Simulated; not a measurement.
# Si: from a guess to a relaxed structure

Where does this trial cell of Si go when cell and atoms are let free?

Method: DFT PBE, scalar-relativistic, plane waves, PAW.

### 1 The structure to begin with

Symmetry: Pmmn, No. 59, orthorhombic system. The conventional cell has a = 2.485 Å, b = 3.505 Å, c = 16.000 Å, α = 90.00°, β = 90.00°, γ = 90.00°. Around Si (site symmetry mm2) lie 6 Si at 2.48 to 2.81 Å.

Coordinates:

```cif
data_structure
_symmetry_space_group_name_H-M 'P 1'
_symmetry_Int_Tables_number 1
_cell_length_a 2.4848
_cell_length_b 3.5047
_cell_length_c 16.0000
_cell_angle_alpha 90.000
_cell_angle_beta 90.000
_cell_angle_gamma 90.000
_cell_volume 139.34
loop_
_atom_site_label
_atom_site_type_symbol
_atom_site_fract_x
_atom_site_fract_y
_atom_site_fract_z
_atom_site_occupancy
Si1 Si 0.00000 0.00000 0.55638 1
Si2 Si 0.50000 0.50000 0.44362 1
```

The cell is invented: random sheet by layer group and Wyckoff sites. The dimensions are guesses.

It is a sheet, periodic along a and b, with vacuum along c; volumes and pressures of the box carry no meaning, and space groups named for it are those of the box.

### 2 A first look at the guess

Contents of input.yaml:

```yaml
crystal:
  lattice:
    - [2.484846, 0.0, 0.0]
    - [0.0, 3.504746, 0.0]
    - [0.0, 0.0, 16.0]
  atoms:
    - { symbol: Si, position: [0.0, 0.0, 0.55638491] }
    - { symbol: Si, position: [0.5, 0.5, 0.44361509] }
  periodic: [true, true, false]
basis:
  ecutwfc: 420
kpoints:
  mp_grid: { grid: [8, 6, 1] }
hamiltonian:
  xc: pbe
scf:
  occupations: { method: gaussian, width: 0.1 }
  lower_state_search: "off"
output:
  forces: true
  stress: true
  eigenvalues: true
```

On the command line:

```
> dft run input.yaml --threads 1 --pin off --max-ram 2048MiB --backend cpu --events-out ev --progress --plain --runs-dir out
```

The log of the run, shortened:

```text
Warning: crystal.periodic: the lattice vector that does not repeat stood 0.000° off the slab's normal, 16.000 Å along it as the deck builds it. The run solves the slab on a vector along the normal, 27.409 Å long, with every atom where it was (on the deck's vector they left 14.20 Å outside [...]
Warning: RAYON_NUM_THREADS=1 ignored (pool sized by the plan → 1); use --threads N
[...]
Pseudopotentials: kind: paw
Pseudopotential: Si, paw, valence charge 4, recommended cutoff 420 eV (normal), Si.paw
Functional definition: PBE
[...]
Crystal: 2 atoms, lattice volume = 238.695 Å³
Basis set: ecut = 420 eV, 4649 PW (Γ), exchange–correlation on 36×48×384 points (8 copies of the dense FFT grid, shifted against one another)
Bands: 8, of which v1, the nominal top of the filled ones, is band 4 counted from 1 (3 counted from 0)
Symmetry: 8 space group operations
[...]
SCF iter   6: F=-1269.879338 eV  HF=-1269.879338 eV  |F-HF|=3.71e-9  |Δ(HF+E_count)|=   1.73e-7  Δρ=6.12e-7  dr2=1.30e-9  ethr=5.33e-10  ⟨swp⟩=8.2  Hψ=1267  notcnv=0
[...]
SCF converged after 6 iterations
Free energy (F): -1269.879338 eV
[...]
E sigma→0 (E₀):  -1269.877496 eV
Entropy (-TS):   -0.003684 eV (-1.842 meV/atom)
Fermi energy:    -4.077286 eV
[...]
--- Forces (eV/Å), atoms counted from 1 ---
  atom   1  Si     0.00000000     0.00000000    -1.29729586
  atom   2  Si     0.00000000     0.00000000     1.29729586
[...]
--- 2D stress c σ (N/m, compression-positive) ---
       -3.741385       0.000000       0.000000
        0.000000      -2.232023       0.000000
        0.000000       0.000000       0.000000
  P = ½ c Tr σ = -2.9867 N/m
--- Band table (eV; the first three rows and the last of 20) ---
  k-point 0: bands = ["-16.2278", "-11.9561", "-6.6581", "-5.3608", "-3.1045", "-1.0047 (-1.0050°)", "-0.9213", "-0.3649"]
[...]
  ° read free of the cell's end (the report's vacuum.weakly_bound_levels)
```

Run time: 4.6 s. Hardware: 1 thread of Intel Xeon Platinum 8259CL at 2.50GHz (Skylake/Cascade Lake), shared host; peak memory 0.45 GiB.

From the probe: largest force 1.30 eV/Å, gap on this mesh none (metal). A guess like this is first relaxed loosely on the coarse mesh.

[end of part 1 of 3]
